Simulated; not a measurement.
Theory: DFT PBE, scalar-relativistic, plane waves, PAW. Settings: cutoff 420 eV, Γ-centred meshes spaced at most about 0.3 Å⁻¹, and about 0.25 Å⁻¹ or finer for metals (2π included), Gaussian smearing. No spin polarisation in the final relaxations.

All energies are static (0 K, no zero-point motion). All come from trial cells, and lower structures may exist.

Problem. These unrelaxed guesses for CdHg2O3 are each relaxed within their symmetry. Order them by the energy at which they end, lowest first.
A.

```
CELL_PARAMETERS angstrom
-2.84154 5.10768 1.81312
2.84154 -5.10768 1.81312
2.84154 5.10768 -1.81312
ATOMIC_POSITIONS crystal
Cd 0.50000 0.00000 0.50000
Hg 0.83333 0.00000 0.83333
Hg 0.16667 0.00000 0.16667
O 0.66333 0.33000 0.33333
O 0.33000 0.33000 0.00000
O 0.99667 0.33000 0.66667
```

B.

```
CELL_PARAMETERS angstrom
3.21539 -1.85641 0.00000
3.21539 1.85641 0.00000
0.00000 0.00000 8.81712
ATOMIC_POSITIONS crystal
Cd 0.76533 0.23467 0.00000
Hg 0.00000 0.76533 0.66667
Hg 0.23467 0.00000 0.33333
O 0.00000 0.44493 0.16667
O 0.55507 0.00000 0.83333
O 0.44493 0.55507 0.50000
```

Solution. B (ends in C2, 0 meV/atom), A (ends in Immm, 131 meV/atom).

Spin–orbit coupling, which can matter for Hg, is left out. Cells relaxed within their symmetry can be saddle points. Some types were kept out of the candidates beforehand, so the set may lack a known form.

Run times: of two of the runs behind this (PBE cell relaxation; inputs of 6 atoms), the shorter took 9.5 min of wall time and the longer 23 min, on one thread of Intel Xeon Platinum 8259CL (Skylake/Cascade Lake). Launch command: `dft run input.yaml --threads 1 --pin off --max-ram 2560MiB --backend cpu --events-out ev --progress --plain --runs-dir out`. The hosts were shared, so the times are rough. The program was a development build.
